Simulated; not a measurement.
input.yaml

```yaml
crystal:
  lattice:
    - [3.3280716028, 0.0, 0.0]
    - [-1.6640358014, 2.8821945536, 0.0]
    - [0.0, 0.0, 5.2121496078]
  atoms:
    - { symbol: Sc, position: [0.3333333333, 0.6666666667, 0.25] }
    - { symbol: Sc, position: [0.6666666667, 0.3333333333, 0.75] }
hamiltonian:
  xc: r2scan
  pseudopotentials:
    kind: paw_fr
    paw:
      Sc: "pseudopotentials/Sc.paw"
basis:
  ecutwfc: 500
  fft_grid_basis: typed
kpoints:
  mp_grid: { grid: [11, 11, 6], shift: [0, 0, 0] }
magnetization:
  noncollinear: true
  spin_orbit: true
scf:
  occupations: { method: fermi_dirac, width: 0.1 }
```

Terminal output

```
Engine: dft, x86_64-unknown-linux-gnu
Pseudopotentials: kind: paw_fr
Pseudopotential: Sc, paw_fr, valence charge 11, recommended cutoff 500 eV (meta_gga) 
Functional definition: r2SCAN
  parameter k0 = 0.174
  parameter k1 = 0.065
  parameter a1 = 4.9479
  exchange = r2scan_x(k0 = k0, k1 = k1, a1 = a1)
  correlation = r2scan_c
non-collinear run that drives no moment, with spin-orbit: no starting moment large enough to seed its density (crystal.atoms[].spin), no starting occupations that ask for one, no magnetisation constraint and no magnetic field, so the semilocal B_xc is pinned to zero
Crystal: 2 atoms, lattice volume = 49.996 Å³
Basis set: ecut = 500 eV, 1243 PW (Γ), exchange–correlation on 100×100×160 points (64 copies of the dense FFT grid, shifted against one another)
Bands: 30, of which v1, the nominal top of the filled ones, is band 22 counted from 1 (21 counted from 0)
Symmetry: 24 space group operations + 24 with time reversal
Magnetic group: BNS 194.264 (UNI 1494), of the structure as read, at distance tolerance 3.7e-5 Å
k-points: 64 of 726
Projection manifold: j_resolved (fully-relativistic pseudo-atomic orbitals)
Non-local potential: Sc, projectors of the file, l = 0: 3, l = 1: 4, l = 2: 6, l = 3: 2
PAW form: soft (Blöchl's): semilocal exchange-correlation on the pseudo side does not see the compensation charge
PAW frozen core: Sc, regenerated for the run's functional (the file was generated under x = pbe(κ = 0.804, μ = 0.2195149727645171), c = pbe(β = 0.06672455060314922))
PAW one-centre angular grid: Sc, 590 points (default); XC on 303 of its mesh's 2593 points in the sphere
Initial density: superposition of atomic densities (chi_scale 0.1, normalization cell)
Initial wavefunctions: pseudopotential atomic-orbital guess
Functional: x = r2scan, c = r2scan; τ floored in thin density (d = 2e-4 eV/Å³)
iter 1 solved again at ethr=2.55e-3 eV; its pass at ethr=3.10e-3 eV (dr2=5.61e-1 eV) is discarded
SCF iter   1: F=—  HF=-4279.915955 eV  |F-HF|=—  |Δ(HF+E_count)|=         —  Δρ=2.97e-2  dr2=5.76e-1  dr2_τ=1.71e-3  dr2_m=0.00e0 (ungated)  ethr=2.55e-3  |M|=0.00e0 ∫|m|=0.00e0 μB  |m|>n=0.0e0 m-floor=0.0e0 τ_xc=0.0e0  β_m=0.30  ⟨swp⟩=1.0  Hψ=6108  notcnv=0
SCF iter   2: F=—  HF=-4279.926999 eV  |F-HF|=—  |Δ(HF+E_count)|=   1.10e-2  Δρ=2.07e-2  dr2=2.95e-1  dr2_τ=4.17e-4  dr2_m=0.00e0 (ungated)  ethr=2.55e-3  |M|=0.00e0 ∫|m|=0.00e0 μB  |m|>n=0.0e0 m-floor=0.0e0 τ_xc=0.0e0  β_m=0.62  ⟨swp⟩=2.5  Hψ=1296  notcnv=0
SCF iter   3: F=—  HF=-4279.852653 eV  |F-HF|=—  |Δ(HF+E_count)|=   7.43e-2  Δρ=2.77e-3  dr2=2.10e-3  dr2_τ=1.69e-4  dr2_m=0.00e0 (ungated)  ethr=1.34e-3  |M|=0.00e0 ∫|m|=0.00e0 μB  |m|>n=0.0e0 m-floor=0.0e0 τ_xc=0.0e0  β_m=0.72  ⟨swp⟩=3.3  Hψ=1930  notcnv=0
SCF iter   4: F=—  HF=-4279.855383 eV  |F-HF|=—  |Δ(HF+E_count)|=   2.73e-3  Δρ=6.47e-4  dr2=1.95e-4  dr2_τ=1.01e-6  dr2_m=0.00e0 (ungated)  ethr=9.52e-6  |M|=0.00e0 ∫|m|=0.00e0 μB  |m|>n=0.0e0 m-floor=0.0e0 τ_xc=0.0e0  β_m=0.74  ⟨swp⟩=2.0  Hψ=1860  notcnv=0
SCF iter   5: F=—  HF=-4279.855502 eV  |F-HF|=—  |Δ(HF+E_count)|=   1.19e-4  Δρ=1.16e-4  dr2=2.76e-6  dr2_τ=7.11e-8  dr2_m=0.00e0 (ungated)  ethr=8.87e-7  |M|=0.00e0 ∫|m|=0.00e0 μB  |m|>n=0.0e0 m-floor=0.0e0 τ_xc=0.0e0  β_m=0.87  ⟨swp⟩=2.5  Hψ=1447  notcnv=0
SCF iter   6: F=—  HF=-4279.855508 eV  |F-HF|=—  |Δ(HF+E_count)|=   6.00e-6  Δρ=1.89e-5  dr2=2.07e-7  dr2_τ=2.86e-9  dr2_m=0.00e0 (ungated)  ethr=1.26e-8  |M|=0.00e0 ∫|m|=0.00e0 μB  |m|>n=0.0e0 m-floor=0.0e0 τ_xc=0.0e0  β_m=0.84  ⟨swp⟩=3.0  Hψ=1776  notcnv=0
SCF iter   7: F=-4279.855508 eV  HF=-4279.855508 eV  |F-HF|=1.03e-9  |Δ(HF+E_count)|=   2.19e-8  Δρ=3.08e-6  dr2=6.72e-9  dr2_τ=8.60e-11  dr2_m=0.00e0 (ungated)  ethr=4.55e-10  |M|=0.00e0 ∫|m|=0.00e0 μB  |m|>n=0.0e0 m-floor=0.0e0 τ_xc=0.0e0  ⟨swp⟩=2.0  Hψ=1933  notcnv=0
SCF 1 converged in 7 iterations: F = -4279.855508 eV  dr2 = 6.72e-9
SCF converged after 7 iterations
Magnetization: |M| = 0.0000 μB,  M = (+0.0000, +0.0000, +0.0000) μB
Absolute magnetization: 0.0000 μB (∫|m|)
  site 0: m = (+0.0000, +0.0000, +0.0000) μB, |m| = 0.0000 μB  (R = 1.34 Å)
  site 1: m = (+0.0000, +0.0000, +0.0000) μB, |m| = 0.0000 μB  (R = 1.34 Å)
Free energy (F): -4279.855508 eV
Harris-Foulkes:  -4279.855508 eV  (|F-HF|=1.03e-9)
Internal energy: -4279.734993 eV  (E = F + TS)
E sigma→0 (E₀):  -4279.795250 eV
Entropy (-TS):   -0.120515 eV (-60.257 meV/atom)
Fermi energy:    9.122693 eV
--- Per-component energies (eV) ---
  E_band       = -363.783973
  E_kinetic    = 519.719258
  E_local      = -1690.835964  (includes V_loc(G=0)·N_el)
  E_nonlocal   = 163.652439
  E_hartree    = 574.873546
  E_xc         = -199.574912
  E_vxc        = -282.062999  (∫ρ·V_xc dr)
  E_paw        = -1926.482986  (= ΣΔE_a)
  E_vpaw       = -242.614393  (= ΣTr[D̂ρ^β])
  E_aug_tail   = 0.000010  (compensation charges beyond the density's cutoff)
  E_vtau       = 18.606975  (kinetic-family band-sum trace: ∫τ·v_τ [+ j·A + Jᵃ·Aᵃ] dr)
  E_ewald      = -1720.609855
  E_core_change = -0.476530  (= ΣΔE_core)
  E_smearing   = -0.120515  (= −TS)
  E_closure    = 0.000000  (closes the sum)
  Σ components = -4279.855508   (vs F -4279.855508, Δ=0.00e0)
```

The run behind this (2 atoms in its input) took 38 s of wall time on one thread (processor not recorded). The program was a development build.
